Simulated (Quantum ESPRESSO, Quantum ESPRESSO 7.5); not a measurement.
## ordered ZnS(1-x)Se(x) in the cubic cell, stepped through the share x of Se

Wanted: a table for ordered ZnS(1-x)Se(x) in the cubic cell against the share x of Se, and what can be fitted to it.

Program: Quantum ESPRESSO 7.5. Level of theory: plane-wave DFT, LDA, GBRV ultrasoft pseudopotentials. Results are calculated unless marked as measured.

### Step 1. Starting point

It takes space group F-43m (No. 216, cubic). Conventional cell: a = 5.352 Å, b = 5.352 Å, c = 5.352 Å, α = 90.00°, β = 90.00°, γ = 90.00°. Nearest to Zn lie 4 S at 2.32 Å. Nearest to S lie 4 Zn at 2.32 Å. Farther neighbours and most contacts between anions are not listed.

As a file:

```cif
data_structure
_symmetry_space_group_name_H-M 'F-43m'
_symmetry_Int_Tables_number 216
_cell_length_a 5.3519
_cell_length_b 5.3519
_cell_length_c 5.3519
_cell_angle_alpha 90.000
_cell_angle_beta 90.000
_cell_angle_gamma 90.000
_cell_volume 153.29
loop_
_atom_site_label
_atom_site_type_symbol
_atom_site_symmetry_multiplicity
_atom_site_Wyckoff_symbol
_atom_site_fract_x
_atom_site_fract_y
_atom_site_fract_z
_atom_site_occupancy
Zn1 Zn 4 a 0.00000 0.00000 0.00000 1
S1 S 4 c 0.25000 0.75000 0.75000 1
```

Set-up: Conventional cubic cells; the three axes and the atoms relax, the angles stay right. pwcond (ikind = 0) gives the complex bands along [001] at three points across. Fixed occupations.

### Step 2. Relaxing cell and ions, 0

What the set-up leaves free in this member is relaxed.

m0.relax.in reads:

```
&control
  prefix = 'm0.relax'
  outdir = './out'
  pseudo_dir = './pseudo'
  nstep = 60
  forc_conv_thr = 0.0004
  calculation = 'vc-relax'
/
&system
  ibrav = 0
  nat = 8
  ntyp = 2
  ecutwfc = 50
  ecutrho = 250
  occupations = 'fixed'
/
&electrons
  conv_thr = 1e-10
  mixing_beta = 0.6
  electron_maxstep = 120
/
&ions
/
&cell
  cell_dofree = 'xyz'
  press_conv_thr = 0.3
/
ATOMIC_SPECIES
  Zn  65.3800  zn_lda_v1.uspp.F.UPF
  S   32.0600  s_lda_v1.4.uspp.F.UPF
CELL_PARAMETERS angstrom
  5.35190000000000 0.00000000000000 0.00000000000000
  0.00000000000000 5.35190000000000 0.00000000000000
  0.00000000000000 0.00000000000000 5.35190000000000
ATOMIC_POSITIONS crystal
  Zn  0.000000000000 0.000000000000 0.000000000000
  Zn  0.500000000000 0.500000000000 0.000000000000
  Zn  0.500000000000 0.000000000000 0.500000000000
  Zn  0.000000000000 0.500000000000 0.500000000000
  S   0.250000000000 0.250000000000 0.250000000000
  S   0.750000000000 0.750000000000 0.250000000000
  S   0.750000000000 0.250000000000 0.750000000000
  S   0.250000000000 0.750000000000 0.750000000000
K_POINTS automatic
  4 4 4 0 0 0
```

On the command line:

```console
OMP_NUM_THREADS=1 mpirun -n 4 pw.x -nk 4 -in m0.relax.in > m0.relax.out
```

Log:

```text
Program PWSCF v.7.5 starts
[citation notice left out]

     Parallel version (MPI & OpenMP), running on       4 processor cores
     Number of MPI processes:                 4
     Threads/MPI process:                     1

     MPI processes distributed on     1 nodes
[...]
Current dimensions of program PWSCF are:
     Max number of different atomic species (ntypx) = 10
     Max number of k-points (npk) =  40000
     Max angular momentum in pseudopotentials (lmaxx) =  4
     Found identity + ( -0.5000 -0.5000  0.0000) symmetry
     This is a supercell, fractional translations are disabled
     Message from routine setup:
     using ibrav=0 with symmetry is DISCOURAGED, use correct ibrav instead

     K-points division:     npool     =       4
     Subspace diagonalization in iterative solution of the eigenvalue problem:
     a serial algorithm will be used

     G-vector sticks info
     --------------------
     sticks:   dense  smooth     PW     G-vecs:    dense   smooth      PW
     Sum        2025    1617    481                68891    49509    7809

     Using Slab Decomposition

     bravais-lattice index     =            0
     lattice parameter (alat)  =      10.1136  a.u.
     unit-cell volume          =    1034.4764 (a.u.)^3
     number of atoms/cell      =            8
     number of atomic types    =            2
     number of electrons       =       104.00
     number of Kohn-Sham states=           52
     kinetic-energy cutoff     =      50.0000  Ry
     charge density cutoff     =     250.0000  Ry
     scf convergence threshold =      1.0E-10
     mixing beta               =       0.6000
     number of iterations used =            8  plain     mixing
     energy convergence thresh.=      1.0E-04
     force convergence thresh. =      4.0E-04
     press convergence thresh. =      3.0E-01
     Exchange-correlation=  SLA  PZ   NOGX NOGC
                           (   1   1   0   0   0   0   0)
     nstep                     =           60

     celldm(1)=  10.113625  celldm(2)=   0.000000  celldm(3)=   0.000000
     celldm(4)=   0.000000  celldm(5)=   0.000000  celldm(6)=   0.000000

     crystal axes: (cart. coord. in units of alat)
               a(1) = (   1.000000   0.000000   0.000000 )
               a(2) = (   0.000000   1.000000   0.000000 )
               a(3) = (   0.000000   0.000000   1.000000 )

     reciprocal axes: (cart. coord. in units 2 pi/alat)
               b(1) = (  1.000000  0.000000  0.000000 )
               b(2) = (  0.000000  1.000000  0.000000 )
               b(3) = (  0.000000  0.000000  1.000000 )

     PseudoPot. # 1 for Zn read from file:
     ./pseudo/zn_lda_v1.uspp.F.UPF
     Pseudo is Ultrasoft, Zval = 20.0
     Generated by new atomic code, or converted to UPF format
     Using radial grid of  943 points,  6 beta functions with:
                l(1) =   0
                l(2) =   0
                l(3) =   1
                l(4) =   1
                l(5) =   2
                l(6) =   2
     Q(r) pseudized with  8 coefficients,  rinner =    1.100   1.100   1.100
                                                       1.100   1.100

     PseudoPot. # 2 for S  read from file:
     ./pseudo/s_lda_v1.4.uspp.F.UPF
     Pseudo is Ultrasoft + core correction, Zval =  6.0
     Generated by new atomic code, or converted to UPF format
     Using radial grid of  907 points,  6 beta functions with:
                l(1) =   0
                l(2) =   0
                l(3) =   1
                l(4) =   1
                l(5) =   2
                l(6) =   2
     Q(r) pseudized with  8 coefficients,  rinner =    1.300   1.300   1.300
                                                       1.300   1.300

     atomic species   valence    mass     pseudopotential
     Zn               20.00    65.38000     Zn( 1.00)
     S                 6.00    32.06000     S ( 1.00)

     24 Sym. Ops. (no inversion) found

   Cartesian axes

     site n.     atom                  positions (alat units)
         1        Zn     tau(   1) = (   0.0000000   0.0000000   0.0000000  )
         2        Zn     tau(   2) = (   0.5000000   0.5000000   0.0000000  )
         3        Zn     tau(   3) = (   0.5000000   0.0000000   0.5000000  )
         4        Zn     tau(   4) = (   0.0000000   0.5000000   0.5000000  )
         5        S      tau(   5) = (   0.2500000   0.2500000   0.2500000  )
         6        S      tau(   6) = (   0.7500000   0.7500000   0.2500000  )
         7        S      tau(   7) = (   0.7500000   0.2500000   0.7500000  )
         8        S      tau(   8) = (   0.2500000   0.7500000   0.7500000  )

     number of k points=    10
                       cart. coord. in units 2pi/alat
        k(    1) = (   0.0000000   0.0000000   0.0000000), wk =   0.0312500
        k(    2) = (   0.0000000   0.0000000   0.2500000), wk =   0.1875000
        k(    3) = (   0.0000000   0.0000000  -0.5000000), wk =   0.0937500
        k(    4) = (   0.0000000   0.2500000   0.2500000), wk =   0.3750000
        k(    5) = (   0.0000000   0.2500000  -0.5000000), wk =   0.3750000
        k(    6) = (   0.0000000  -0.5000000  -0.5000000), wk =   0.0937500
        k(    7) = (   0.2500000   0.2500000   0.2500000), wk =   0.2500000
        k(    8) = (   0.2500000   0.2500000  -0.5000000), wk =   0.3750000
        k(    9) = (   0.2500000  -0.5000000  -0.5000000), wk =   0.1875000
        k(   10) = (  -0.5000000  -0.5000000  -0.5000000), wk =   0.0312500

     Dense  grid:    68891 G-vectors     FFT dimensions: (  54,  54,  54)

     Smooth grid:    49509 G-vectors     FFT dimensions: (  45,  45,  45)

     Estimated max dynamical RAM per process >     132.88 MB

     Estimated total dynamical RAM >     481.05 MB

     Initial potential from superposition of free atoms

     starting charge     103.9994, renormalised to     104.0000
     Starting wfcs are   68 randomized atomic wfcs

     total cpu time spent up to now is        1.6 secs

     per-process dynamical memory:    75.1 Mb

     Self-consistent Calculation

     iteration #  1     ecut=    50.00 Ry     beta= 0.60
     Davidson diagonalization with overlap
     ethr =  1.00E-02,  avg # of iterations =  1.1

     Threshold (ethr) on eigenvalues was too large:
     Diagonalizing with lowered threshold

     Davidson diagonalization with overlap
     ethr =  3.75E-04,  avg # of iterations =  2.1

     total cpu time spent up to now is        5.1 secs

     total energy              =   -1941.65473777 Ry
     estimated scf accuracy    <       0.39177970 Ry

     iteration #  2     ecut=    50.00 Ry     beta= 0.60
[...]
Computing stress (Cartesian axis) and pressure

          total   stress  (Ry/bohr**3)                   (kbar)     P=        1.16
   0.00000789   0.00000000   0.00000000            1.16        0.00        0.00
   0.00000000   0.00000789   0.00000000            0.00        1.16        0.00
   0.00000000   0.00000000   0.00000789            0.00        0.00        1.16

     Energy error            =      1.0E-03 Ry
     Gradient error          =      6.4E-08 Ry/Bohr
     Cell gradient error     =      1.2E+00 kbar

     number of scf cycles    =   3
     number of bfgs steps    =   2

     enthalpy           old  =   -1941.8087464426 Ry
     enthalpy           new  =   -1941.8097422686 Ry

     CASE: enthalpy          _new < enthalpy          _old

     new trust radius        =       0.0028220765 bohr
     new conv_thr            =            1.0E-12 Ry

     new unit-cell volume =   1001.71829 a.u.^3 (   148.43934 Ang^3 )
     density =      4.36011 g/cm^3

CELL_PARAMETERS (angstrom)
   5.294801307   0.000000000   0.000000000
   0.000000000   5.294801307   0.000000000
   0.000000000   0.000000000   5.294801307

ATOMIC_POSITIONS (crystal)
Zn               0.0000000000        0.0000000000        0.0000000000
Zn               0.5000000000        0.5000000000        0.0000000000
Zn               0.5000000000        0.0000000000        0.5000000000
Zn               0.0000000000        0.5000000000        0.5000000000
S                0.2499999814        0.2499999814        0.2499999814
S                0.7500000186        0.7500000186        0.2499999814
S                0.7500000186        0.2499999814        0.7500000186
S                0.2499999814        0.7500000186        0.7500000186

[...]
NEW-OLD atomic charge density approx. for the potential
     New effective cutoffs (rho, wfc):  254.74   51.07

     total cpu time spent up to now is       99.5 secs

     per-process dynamical memory:    91.1 Mb

[...]
!    total energy              =   -1941.80974735 Ry
[...]
Total force =     0.000000     Total SCF correction =     0.000000
[...]
Self-consistent Calculation

     iteration #  1     ecut=    50.00 Ry     beta= 0.60
     Davidson diagonalization with overlap
     ethr =  1.00E-06,  avg # of iterations = 10.7

     total cpu time spent up to now is      133.7 secs

     total energy              =   -1941.65604836 Ry
     estimated scf accuracy    <       0.40710341 Ry

[...]
iteration # 14     ecut=    50.00 Ry     beta= 0.60
[...]
End of self-consistent calculation

          k = 0.0000 0.0000 0.0000 (  6031 PWs)   bands (ev):

  -116.9600-116.9600-116.9600-116.9600 -71.5928 -71.5928 -71.5928 -71.5926
   -71.5926 -71.5926 -71.5926 -71.5926 -71.5926 -71.5922 -71.5922 -71.5922
    -6.2217  -4.7844  -4.7844  -4.7844   0.5338   0.5338   0.5338   0.6170
     0.6170   0.6170   1.0031   1.0031   1.0031   1.0031   1.0031   1.0031
     1.1766   1.1766   1.2647   1.2647   1.2647   1.4182   1.4182   1.4182
     2.4433   2.4433   2.4433   4.8746   4.8746   4.8746   4.8746   4.8746
     4.8746   7.3588   7.3588   7.3588

          k = 0.0000 0.0000 0.2527 (  5995 PWs)   bands (ev):

  -116.9600-116.9600-116.9600-116.9600 -71.5927 -71.5927 -71.5927 -71.5925
   -71.5925 -71.5925 -71.5925 -71.5925 -71.5925 -71.5924 -71.5923 -71.5923
    -6.0447  -5.0371  -4.7809  -4.7809   0.5250   0.5884   0.6331   0.6331
     0.6602   0.6602   0.9292   0.9292   0.9619   0.9619   1.0203   1.0203
     1.1564   1.1895   1.2059   1.2304   1.2304   1.2518   1.5339   1.5339
     2.4127   2.4127   3.2147   4.5436   4.5436   4.5934   4.5934   5.1798
     5.1798   6.2289   6.8905   6.8905

          k = 0.0000 0.0000-0.5054 (  5942 PWs)   bands (ev):

  -116.9600-116.9600-116.9600-116.9600 -71.5926 -71.5926 -71.5925 -71.5925
   -71.5925 -71.5925 -71.5924 -71.5924 -71.5924 -71.5924 -71.5924 -71.5924
    -5.5776  -5.5776  -4.7774  -4.7774   0.5371   0.5371   0.7453   0.7453
     0.7801   0.7801   0.7801   0.7801   0.9316   0.9316   1.0970   1.0970
     1.1265   1.1265   1.1319   1.1319   1.2206   1.2206   1.6500   1.6500
     2.3740   2.3740   4.2393   4.2393   4.3403   4.3403   4.6391   4.6391
     5.9638   5.9638   5.9638   5.9638

          k = 0.0000 0.2527 0.2527 (  5976 PWs)   bands (ev):

  -116.9600-116.9600-116.9600-116.9600 -71.5927 -71.5927 -71.5926 -71.5925
   -71.5925 -71.5925 -71.5924 -71.5924 -71.5924 -71.5924 -71.5923 -71.5923
    -5.8831  -4.9935  -4.9935  -4.8119   0.6109   0.6297   0.6297   0.6702
     0.6799   0.6874   0.8755   0.8755   0.9342   0.9583   0.9583   1.0527
     1.1574   1.1900   1.2166   1.2295   1.2295   1.2831   1.2831   1.5813
     2.3373   2.9863   2.9863   3.8768   4.7092   4.7092   5.2090   5.2090
     5.2304   5.3356   6.3786   7.1315

          k = 0.0000 0.2527-0.5054 (  5984 PWs)   bands (ev):

  -116.9600-116.9600-116.9600-116.9600 -71.5927 -71.5927 -71.5926 -71.5926
   -71.5925 -71.5925 -71.5924 -71.5924 -71.5924 -71.5924 -71.5923 -71.5923
    -5.4636  -5.4636  -4.8964  -4.8964   0.6156   0.6156   0.7518   0.7518
     0.7617   0.7617   0.7901   0.7901   0.8550   0.8550   1.0929   1.0929
     1.1474   1.1474   1.1676   1.1676   1.2207   1.2207   1.4317   1.4317
     2.5192   2.5192   4.0057   4.0057   4.0142   4.0142   5.3885   5.3885
     5.4314   5.4314   6.3436   6.3436

          k = 0.0000-0.5054-0.5054 (  6024 PWs)   bands (ev):

  -116.9600-116.9600-116.9600-116.9600 -71.5926 -71.5926 -71.5926 -71.5926
   -71.5926 -71.5926 -71.5926 -71.5926 -71.5924 -71.5924 -71.5924 -71.5924
    -5.1827  -5.1827  -5.1827  -5.1827   0.7466   0.7466   0.7466   0.7466
     0.7939   0.7939   0.7939   0.7939   0.8873   0.8873   0.8873   0.8873
     1.1572   1.1572   1.1572   1.1572   1.2440   1.2440   1.2440   1.2440
     3.1147   3.1147   3.1147   3.1147   4.5402   4.5402   4.5402   4.5402
     6.3422   6.3422   6.3422   6.3422

[...]
highest occupied level (ev):     7.3588

!    total energy              =   -1941.80905268 Ry
     estimated scf accuracy    <          8.1E-13 Ry

     The total energy is the sum of the following terms:
     one-electron contribution =   -1788.35957976 Ry
     hartree contribution      =     922.75798108 Ry
     xc contribution           =    -200.12315688 Ry
     ewald contribution        =    -876.08429712 Ry

     convergence has been achieved in  14 iterations

     Forces acting on atoms (cartesian axes, Ry/au):

     atom    1 type  1   force =     0.00000000    0.00000000    0.00000000
     atom    2 type  1   force =     0.00000000    0.00000000    0.00000000
     atom    3 type  1   force =     0.00000000    0.00000000    0.00000000
     atom    4 type  1   force =     0.00000000    0.00000000    0.00000000
     atom    5 type  2   force =     0.00000007    0.00000007    0.00000007
     atom    6 type  2   force =    -0.00000007   -0.00000007    0.00000007
     atom    7 type  2   force =    -0.00000007    0.00000007   -0.00000007
     atom    8 type  2   force =     0.00000007   -0.00000007   -0.00000007

     Total force =     0.000000     Total SCF correction =     0.000001
     SCF correction compared to forces is large: reduce conv_thr to get better values

     Computing stress (Cartesian axis) and pressure

          total   stress  (Ry/bohr**3)                   (kbar)     P=       -0.57
  -0.00000388   0.00000000   0.00000000           -0.57        0.00        0.00
   0.00000000  -0.00000388   0.00000000            0.00       -0.57        0.00
   0.00000000   0.00000000  -0.00000388            0.00        0.00       -0.57

[...]
=------------------------------------------------------------------------------=
   JOB DONE.
=------------------------------------------------------------------------------=
```

It took 2.8 min on 4 MPI ranks of Arm Neoverse V1, shared host; peak memory 0.67 GiB.

The steps of the relaxation:

| step | energy less that of the first step (eV) | largest force (eV/Å) | volume (Å³) |
| --- | --- | --- | --- |
| 1 | 0.0000 | 0.0000 | 153.29 |
| 2 | -0.0273 | 0.0000 | 151.22 |
| 3 | -0.0409 | 0.0000 | 148.24 |
| 4 | -0.0409 | 0.0000 | 148.44 |
| 5 | -0.0315 | 0.0000 | 148.44 |

| conventional cell, symmetrised | before | after | change |
| --- | --- | --- | --- |
| a (Å) | 5.352 | 5.295 | -1.1 % |
| b (Å) | 5.352 | 5.295 | -1.1 % |
| c (Å) | 5.352 | 5.295 | -1.1 % |
| volume (Å³/atom) | 19.16 | 18.55 | -3.2 % |

 The last row is no step: it is a fresh SCF in the final cell with a new plane-wave basis, +9 meV from the row before.

This step gave:

* free energy: -26419.6581 eV
* valence top, on the run's zero: 7.359 eV

(Continued in part 2 of 7.)

[Logs are printed without paths, hosts, clocks, repeated set-up lines and the standing remarks that a program may print on its own settings, such as how far it seeks lower states.]

[Hosts, paths, dates, database ids (printed as entryN), source tags and the programs' standing remarks are cut or masked in the printed files.]

[Maps of the electrostatic potential energy from the unnamed code leave out the sawtooth potential of an applied field or a dipole correction, so their vacuum need not be flat; planar profiles and work functions include it.]
